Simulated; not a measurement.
## EuN in the rocksalt structure: what the numbers say

**The experiment.** The Crystallography Open Database holds a cell as deposited of cubic EuN (space group Fm-3m), temperature not stated (1963): a = 5.014 Å, 15.76 Å³/atom.

Method: r²SCAN, scalar-relativistic; collinear spin; PAW, 500 eV, Γ-centred 12×12×12 mesh, 0.05 eV Gaussian smearing; PAW files: the program's generated set soft_2.

The start was a prototype's sites filled with these elements; the Crystallography Open Database holds the compound in this structure.

The relaxed structure (symmetry read at 0.01 Å). It takes space group Fm-3m (No. 225, cubic). Conventional cell: a = 5.041 Å, b = 5.041 Å, c = 5.041 Å, α = 90.00°, β = 90.00°, γ = 90.00°. Eu (site symmetry m-3m) has 6 N at 2.52 Å as nearest neighbours. Around N (site symmetry m-3m) lie 6 Eu at 2.52 Å. (Neighbours are counted to 15 % beyond the shortest distance.)

Q: Should it be a metal or an insulator?

A: Formal charges Eu³⁺, N³⁻ leave Eu³⁺ with an open 4f⁶ shell. Nothing in this functional splits the part-filled shell enough, so f states lie at the Fermi level.

Q: How ionic is it?

A: Bader charges against formal ones: Eu +1.67 (+3), N −1.67 (−3). The cations give up 56 % of the formal charge; Bader charges stay under formal ones because the anions' density reaches into the cations' basins, the more so the higher the formal charge and the softer the anion.

Q: How stiff is it, in energy terms?

A: B0·V0 = 124.2 GPa × 16.01 Å³ = 12.41 eV/atom sets the scale: near the minimum ΔE ≈ ½ B0 V0 x², with x = V/V0 − 1, and a pressure of 1.2 GPa squeezes the volume by about 1 %. At the ends of the curve: x = −4.0 % predicts 9.9 meV/atom and the run gives 10.7; x = +7.0 % predicts 30.4 meV/atom and the run gives 26.8. The curve is steeper than the parabola on the compressed side and flatter on the expanded side: the bulk modulus rises with pressure.

All results together:

- Volume: 16.01 Å³/atom
- Band gap: zero (metallic)
- Density of states at the Fermi level: about 1 states/(eV·atom)
- Magnetic state: ferromagnetic
- Site spin moments: Eu 6.24; N -0.46 μB
- Spin moment of the cell: 6.00 μB
- Bader charges: Eu 1.67; N -1.67 e
- f electrons (orthogonalised atomic orbitals): Eu 6.50
- Formation energy from the elements (0 K, uncorrected): -1.12 eV/atom
- Bulk modulus (Birch–Murnaghan): 124 GPa
- Pressure derivative B0′: 4.6

**Against experiment.** r²SCAN gives 5.041 Å and 16.01 Å³/atom, +1.6 % in volume (+0.5 % in length) from the database's cell. The static lattice lacks zero-point motion and thermal expansion, roughly 0.6 to 1.6 % in volume at 300 K (room temperature assumed) by Grüneisen's rule, γ·3k_BT/(B0·V0) with γ of 1 to 2.5, so this level's own overestimate is larger than the figure, nearer 2.2 to 3.2 %.

Without a U the 4f levels of Eu lie too near the Fermi level, so their share of the states there, and what hangs on it, is overstated. No spin–orbit coupling, a notable omission for heavy elements. The run wasn't fully tested for a lower electronic state. Site moments are of spin, integrated over atomic spheres. For an f⁶ shell, the formal count of Eu here, Hund's rules give L = S = 3 and J = 0, a non-magnetic ion. Spin-polarised DFT, with or without U, favours a large spin moment instead, a known failure, so moments and magnetic energies here aren't predictions.

Timing: 6 of the runs behind this (r2SCAN single point; inputs of 2 atoms) took 60 to 82 s of wall time each (median 72 s), on 2 threads of Arm Neoverse V1. Launch command: `dft run input.yaml --threads 2 --pin off --max-ram 2662MiB --backend cpu --events-out ev --progress --plain --runs-dir out`. The hosts were shared with other jobs. The program was a development build.
